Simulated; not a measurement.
Input

```yaml
crystal:
  lattice:
    - [1.7535132053, 0.0, 0.0]
    - [-0.8767566026, 1.5185869817, 0.0]
    - [0.0, 0.0, 6.9328024724]
  atoms:
    - { symbol: C, position: [0.3333333333, 0.6666666667, 0.25] }
    - { symbol: C, position: [0.6666666667, 0.3333333333, 0.75] }
hamiltonian:
  xc: pbesol
  pseudopotentials:
    kind: paw
    paw:
      C: "pseudopotentials/C.paw"
basis:
  ecutwfc: 420
  fft_grid_basis: typed
kpoints:
  mp_grid: { grid: [23, 23, 6], shift: [0, 0, 0] }
magnetization:
  spin_polarized: false
scf:
  occupations: { method: fermi_dirac, width: 0.1 }
  lower_state_search: "off"
output:
  stress: true
  write_density: true
  write_potential: true
  elf: true
  volumetric_format: npy
```

Terminal output

```
Warning: the record states the generating functional pbe (its physics header spells it `PBE`), which answers neither for hamiltonian.xc's functional nor for the pbesol family's — results may be inconsistent (PPs are generated against a specific XC)
Engine: dft, aarch64-unknown-linux-gnu
Pseudopotentials: kind: paw
Pseudopotential: C, paw, valence charge 4, recommended cutoff 420 eV (normal) 
Functional definition: PBEsol
  exchange = pbesol_x
  correlation = pbesol_c
Crystal: 2 atoms, lattice volume = 18.461 Å³
Basis set: ecut = 420 eV, 341 PW (Γ)
Bands: 8, of which v1, the nominal top of the filled ones, is band 4 counted from 1 (3 counted from 0)
Symmetry: 24 space group operations
Space group: P63/mmc (ITA 194), of the structure as read, at distance tolerance 2.6e-5 Å
k-points: 224 of 3174
Non-local potential: C, projectors of the file, l = 0: 2, l = 1: 2, l = 2: 1
PAW form: soft (Blöchl's): semilocal exchange-correlation on the pseudo side does not see the compensation charge
PAW frozen core: C, regenerated for the run's functional, and the local potential with it (the file was generated under x = pbe(κ = 0.804, μ = 0.2195149727645171), c = pbe(β = 0.06672455060314922))
PAW one-centre angular grid: C, 110 points (default); XC on 64 Gauss nodes
Initial density: superposition of atomic densities (neutral atoms: chi_scale 0, normalization atom), corrected by the library's trained network
Initial wavefunctions: pseudopotential atomic-orbital guess
Functional: x = pbesol(κ = 0.804, μ = 0.12345679012345678), c = pbesol(β = 0.046)
SCF iter   1: F=—  HF=-485.594067 eV  |F-HF|=—  |Δ(HF+E_count)|=         —  Δρ=1.07e-2  dr2=1.26e-2  ethr=1.77e-3  ⟨swp⟩=4.7  Hψ=11813  notcnv=0
SCF iter   2: F=—  HF=-485.594687 eV  |F-HF|=—  |Δ(HF+E_count)|=   6.20e-4  Δρ=6.38e-3  dr2=4.56e-3  ethr=1.57e-4  ⟨swp⟩=1.0  Hψ=3584  notcnv=0
SCF iter   3: F=—  HF=-485.596283 eV  |F-HF|=—  |Δ(HF+E_count)|=   1.60e-3  Δρ=5.10e-4  dr2=4.24e-5  ethr=5.70e-5  ⟨swp⟩=2.1  Hψ=2742  notcnv=0
SCF iter   4: F=—  HF=-485.596288 eV  |F-HF|=—  |Δ(HF+E_count)|=   4.76e-6  Δρ=1.39e-4  dr2=1.81e-6  ethr=5.31e-7  ⟨swp⟩=2.4  Hψ=2743  notcnv=0
iter 5 did not close the SCF: its close was put off for the readings that it lacked (scf_convergence_deferred on its scf_iter line)
SCF iter   5: F=-485.596288 eV  HF=-485.596288 eV  |F-HF|=2.81e-8  |Δ(HF+E_count)|=   1.67e-7  Δρ=1.78e-5  dr2=4.63e-8  ethr=2.27e-8  ⟨swp⟩=2.7  Hψ=2780  notcnv=0
SCF iter   6: F=-485.596288 eV  HF=-485.596288 eV  |F-HF|=1.09e-9  |Δ(HF+E_count)|=   1.96e-8  Δρ=2.77e-6  dr2=1.57e-9  ethr=5.78e-10  ⟨swp⟩=5.1  Hψ=9002  notcnv=0
the search or the solves at the SCF's close seem to have found levels that the self-consistency loop had missed (the run counts 1). By its estimate they hold under 1e-12 electrons; where the run keeps them, the occupations were computed again with them
SCF 1 converged in 6 iterations: F = -485.596288 eV  dr2 = 1.57e-9
SCF converged after 6 iterations
Free energy (F): -485.596288 eV
Harris-Foulkes:  -485.596288 eV  (|F-HF|=1.09e-9)
Internal energy: -485.574473 eV  (E = F + TS)
E sigma→0 (E₀):  -485.585380 eV
Entropy (-TS):   -0.021815 eV (-10.907 meV/atom)
Fermi energy:    7.219880 eV
--- Per-component energies (eV) ---
  E_band       = -11.906114
  E_kinetic    = 167.269472
  E_local      = -265.377097  (includes V_loc(G=0)·N_el)
  E_nonlocal   = 54.125867
  E_hartree    = 78.775900
  E_xc         = -92.670995
  E_vxc        = -115.051201  (∫ρ·V_xc dr)
  E_paw        = -188.210156  (= ΣΔE_a)
  E_vpaw       = -10.424405  (= ΣTr[D̂ρ^β])
  E_aug_tail   = 0.000010  (compensation charges beyond the density's cutoff)
  E_ewald      = -239.529674
  E_core_change = 0.042201  (= ΣΔE_core)
  E_smearing   = -0.021815  (= −TS)
  E_closure    = 0.000000  (closes the sum)
  Σ components = -485.596288   (vs F -485.596288, Δ=0.00e0)
--- Stress (GPa, compression-positive) ---
      -11.892473       0.000000       0.000000
        0.000000     -11.892473       0.000000
        0.000000       0.000000      -1.543046
  P = ⅓ Tr σ = -8.4427 GPa (-84.427 kbar)
--- Band table (eV; the first three rows and the last of 224) ---
  k-point 0: bands = ["-13.3581", "-13.1349", "-1.5817", "0.1640", "10.6720", "17.0231", "22.4404", "22.4404"]
  k-point 1: bands = ["-13.3438", "-13.1505", "-1.4832", "0.0211", "10.9964", "16.2929", "22.4413", "22.4413"]
  k-point 2: bands = ["-13.3043", "-13.1928", "-1.2042", "-0.3440", "11.9009", "14.7933", "22.4421", "22.4421"]
  k-point 223: bands = ["0.7827", "0.7827", "2.2920", "2.2920", "7.0585", "7.0585", "11.4330", "11.4330"]
```

The PBEsol equation of state behind this (2 atoms in its input) took 1.2 s of wall time on 2 threads (processor not recorded). The program was a development build.
